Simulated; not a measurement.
## ¹⁷O NMR of the central transition in ZrO2 at a changed volume

Cell: a COD entry, relaxed with PBE at fixed cell and then changed (volume scaled by 0.94, ions relaxed).

Space group Pca2_1 (No. 29); a = 5.1526, b = 4.9645, c = 4.9734 Å.

```csv
site,Wyckoff,site symmetry,x,y,z
Zr,4a,1,0.9680,0.7307,0.7612
O5,4a,1,0.6177,0.9132,0.8725
O9,4a,1,0.7575,0.4528,0.0103
```

One atom of each set is listed.

The numbers come from a DFT calculation (PBE, plane waves and PAW, scalar-relativistic, 420 eV cutoff, Γ-centred 6×6×6 k-points, Fermi–Dirac smearing 0.02 eV).

¹⁷O has I = 5/2 and Q = -25.58 mb (Pyykkö 2018); at 16.4 T its Larmor frequency is ν₀ = 94.7 MHz. Only the quadrupole interaction is simulated: positions count from each site's isotropic chemical shift, and J coupling is left out, as are shift anisotropy and dipolar coupling, which fast spinning averages.

The O sites: O5 (4 atoms; 3 Zr at 2.01–2.18 Å; also 2 Zr at 3.20–3.33 Å); O9 (4 atoms; 4 Zr at 2.09–2.19 Å).

Fitted components of the simulated spectrum:

```
component  |C_Q| (MHz)     η
        A         1.41  0.42
        B         1.63  0.96
```

Task: Which site most likely gives which component?

Result: By the calculation, A is O9, B is O5. Like point charges on the first shell alone (each adding as 1/d³) would give the same order.

Without spin–orbit coupling (the program notes it for Zr) the gradients can shift by some per cent, and by up to a factor of two, as the program warns. At this changed cell the PBE pressure is 20 GPa.

Run time: the run behind this (12 atoms in its input) took 14 s (wall time) on 4 threads of AMD EPYC 9R45 (Zen 5), with a peak memory of 0.87 GiB. Launch command: `dft run input.yaml --threads 4 --pin off --max-ram 8192MiB --backend cpu --events-out ev --progress --plain --runs-dir out`. The host was shared with other jobs. The program was a development build.
